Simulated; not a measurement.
The calculation used DFT PBE, scalar-relativistic, plane waves, PAW. Settings: cutoff 420 eV, Γ-centred meshes spaced at most about 0.3 Å⁻¹, and about 0.25 Å⁻¹ or finer for metals (2π included), Gaussian smearing. No spin polarisation.

Each guess is relaxed in cell and atoms at zero pressure, on a coarse mesh first where it starts far from rest and then on a converged one. The steps can't lower the symmetry of the start, but it can rise. Energies are static (0 K, no zero-point motion).

Two unrelaxed guesses for Na₂Nb₂O:

A.

```
Na Nb O
1.0
    -2.05822    2.05822    4.79212
     2.05822   -2.05822    4.79212
     2.05822    2.05822   -4.79212
Na Nb O
2 2 1
Direct
  0.37100 0.37100 0.00000
  0.62900 0.62900 0.00000
  0.75000 0.25000 0.50000
  0.25000 0.75000 0.50000
  0.00000 0.00000 0.00000
```

B.

```
Na Nb O
1.0
     4.81899    0.00000    0.00000
     0.00000    4.81899    0.00000
     0.00000    0.00000    4.13139
Na Nb O
2 2 1
Direct
  0.00000 0.50000 0.50000
  0.50000 0.00000 0.50000
  0.50000 0.50000 0.50000
  0.00000 0.00000 0.00000
  0.50000 0.50000 0.00000
```

Question: Which guess leads to the lower structure, and by how much?

Answer: A ends lower, by 0.49 eV/atom. A: I4/mmm at 16.2 Å³/atom → I4/mmm at 22.6 Å³/atom; B: P4/mmm at 19.2 Å³/atom → P4/mmm at 26.2 Å³/atom. Counting Na or Nb atoms around O (for each partner element, those within 1.25 times its shortest distance or 1.15 times the sum of covalent radii, where it is the nearest in units of that sum or under 1.3; the shortest distance is added where it exceeds 1.18 times the sum of covalent radii), the end of A has O 8 from 2.8 Å and the end of B has O 2. End of A. Conventional cell: a = 3.525 Å, c = 18.228 Å. Around Na lie 1 Na at 2.50 Å, 4 O at 2.79 Å and 4 Na at 3.52 Å; Nb is surrounded by 4 Nb at 2.49 Å and 4 Nb at 3.52 Å; O is surrounded by 8 Na at 2.79 Å and 4 O at 3.52 Å. End of B. Conventional cell: a = 5.923 Å, c = 3.737 Å. Around Na lie 2 Nb at 2.96 Å, 4 Nb at 3.50 Å and 4 O at 3.50 Å; around Nb on its first site lie 2 O at 1.87 Å and 4 Na at 2.96 Å; O has 2 Nb at 1.87 Å; 1 more site not described.

Ends held by symmetry can be saddle points. Neither end is the lowest form computed: that has space group P-3m1 (No. 164) and lies 0.51 eV/atom below the better end. Even the lowest of the cells shown lies +0.43 eV/atom against the elements. A magnetic state wasn't ruled out in cells without spin, among them I4/mmm, P4/mmm. Some candidate types were left out of the draw beforehand, so a known form may be missing.
